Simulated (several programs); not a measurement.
# Many methods on one cell: PbSe (GeS-type puckered monolayer)

PbSe as a GeS-type puckered monolayer (no longer in that coordination), relaxed with r2SCAN in the unnamed code, was computed with several methods. In-plane lattice: a = 4.386 Å, b = 4.384 Å, γ = 90.0°; thickness between the outer nuclei 2.82 Å. Pb has 5 Se at 2.79–3.11 Å; Se has 5 Pb at 2.79–3.11 Å. No spin polarisation and no zero-point or thermal motion; the cell was built from a prototype and may be hypothetical.

```
CELL_PARAMETERS angstrom
4.38570 0.00000 0.00000
0.00000 4.38433 0.00000
0.00000 0.00000 29.17809
ATOMIC_POSITIONS crystal
Pb 0.05114 0.00000 0.37387
Se 0.54886 0.50000 0.37289
Pb 0.55114 0.50000 0.27730
Se 0.04886 0.00000 0.27828
```
Periodic in the plane only; c spans the vacuum.

Gaps and times are for a single point on this cell. Times are rough, from shared hosts (Arm Neoverse V2), and each method has its own mesh and cell size. PM6 (MOPAC), PM7 (MOPAC), GFN1-xTB (tblite), GFN2-xTB (tblite) treat a cluster of cells at its zone centre, which samples few k points: where these miss a band edge, the gap comes out too large for that reason alone. Gaps from k meshes are read at a limited set of points (mesh, symmetry points, PBE's band edges), so each method's own least gap may be somewhat smaller. xTB and the PM methods were fitted mostly to molecules, and can miss a solid's gap by electronvolts. Minimal bases can be far off for gaps. Times of the plane-wave ladder aren't listed, since it ran on unlike processors and cards. GLLB-SC's gap includes the derivative discontinuity. d marks a direct gap, i an indirect one (no mark: not told apart), a dash a value that wasn't computed or didn't pass its checks.

| method | kind | gap (eV) | atoms computed | processor time |
| --- | --- | --- | --- | --- |
| PM7 (MOPAC) | semi-empirical | 5.16 | cluster | – |
| PM6 (MOPAC) | semi-empirical | 4.23 | cluster | – |
| GFN1-xTB (tblite) | tight binding | 1.60 | cluster | – |
| GFN2-xTB (tblite) | tight binding | 3.33 | cluster | – |
| light PBE (260 eV and a coarse mesh) | light plane-wave | 1.30 i | 4 | 4.6 s |
| PBE/single zeta (GPAW) | small basis | 1.29 i | 4 | – |
| LDA | semilocal | 1.25 i | 4 | – |
| PBE+SOC | semilocal | 0.92 d | 4 | – |
| PBE | semilocal | 1.33 i | 4 | – |
| LC-ωPBE | hybrid | 6.31 d | 4 | – |
| PBE0 | hybrid | 2.45 i | 4 | – |
| HSE06 | hybrid | 1.91 i | 4 | – |
| r2SCAN0 | hybrid | 2.71 i | 4 | – |
| r2SCAN | semilocal | 1.69 i | 4 | – |
| GLLB-SC (GPAW) | model potential | 2.45 | 4 | – |
| HSE06+SOC | hybrid | 1.42 d | 4 | – |

Against HSE06 (1.91 eV) and with closed or daggered gaps left aside, the nearest gap at the points sampled is that of r2SCAN (-0.22 eV) and the farthest that of LC-ωPBE (+4.40 eV). HSE06 is only a yardstick of convenience, and nearness to it can be luck.

Only the rows marked +SOC include spin-orbit coupling.
